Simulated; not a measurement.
Ba2SeS as one 4-atom ordering (P4/mmm) on the rocksalt lattice, relaxed with r2SCAN in a PAW code. It is tetragonal, P4/mmm (No. 123); a = 4.624 Å, c = 6.541 Å in the conventional setting, 34.97 Å³ an atom. S is surrounded by 6 Ba at 3.27 Å; Ba is surrounded by 4 Se at 3.27 Å and 2 S at 3.27 Å; Se is surrounded by 6 Ba at 3.27 Å; Ba is surrounded by 4 S at 3.27 Å and 2 Se at 3.27 Å.

The axes x, y and z are those of this cell:
```xyz
4
Lattice="4.6245 0.0000 0.0000 0.0000 4.6245 0.0000 0.0000 0.0000 6.5412" Properties=species:S:1:pos:R:3 pbc="T T T"
S     0.0000    0.0000    0.0000
Ba    0.0000    0.0000    3.2706
Se    2.3122    2.3122    3.2706
Ba    2.3122    2.3122    0.0000
```

Unstrained: The PBE gap is direct at Γ: 2.103 eV. r2SCAN gives a direct gap of 2.465 eV at Γ. With HSE06 the gap is 2.955 eV and direct, at Γ. Meshes: PBE 6×6×4, r2SCAN 6×6×4, HSE06 4×4×4. Strains are changes of length per length. After each strain the atoms were relaxed again with r2SCAN within the symmetry that the strain leaves, so tilts or polar shifts that break it weren't tested; points keep the names that they have in the unstrained zone. Spin-unpolarised throughout. Whether this structure exists isn't addressed.

Problem. Apply isotropic -4.71 % on every length. How far does the gap move, against the unstrained cell?

Solution. PBE: the gap goes from 2.103 to 1.797 eV (-0.306 eV). r2SCAN: the gap goes from 2.465 to 2.160 eV (-0.305 eV). HSE06: the gap goes from 2.955 to 2.630 eV (-0.325 eV). The r2SCAN energy rises by 106.3 meV an atom.

Problem. Apply biaxial +4.41 % in x and y, z held. How far does the gap move, against the unstrained cell?

Solution. PBE: the gap goes from 2.103 to 2.138 eV (+0.035 eV). r2SCAN: the gap goes from 2.465 to 2.488 eV (+0.023 eV). The r2SCAN energy rises by 38.8 meV an atom.

The runs are scalar-relativistic, without spin-orbit coupling.

The meshes of the hybrids are coarse, so their gaps aren't converged to the digits shown.

Wall times with 4 atoms in the input: PBE single point (2 runs), 4.5 to 6.3 s each on 4 threads; PBE band structure, 8.2 s on 2 threads; r2SCAN single point (3 runs), 9.6 to 12 s each on 2 to 4 threads; PBE relaxation, 15 s on 2 threads; r2SCAN relaxation, 31 s on 2 threads; HSE06 single point (2 runs), 2.5 min each on 2 to 4 threads. The processor wasn't recorded. Launch command of the longest: `dft run input.yaml --threads 4 --pin off --max-ram 3686MiB --backend cpu --events-out ev --progress --plain --runs-dir out`. Each time covers all that its run computed. The program was a development build.
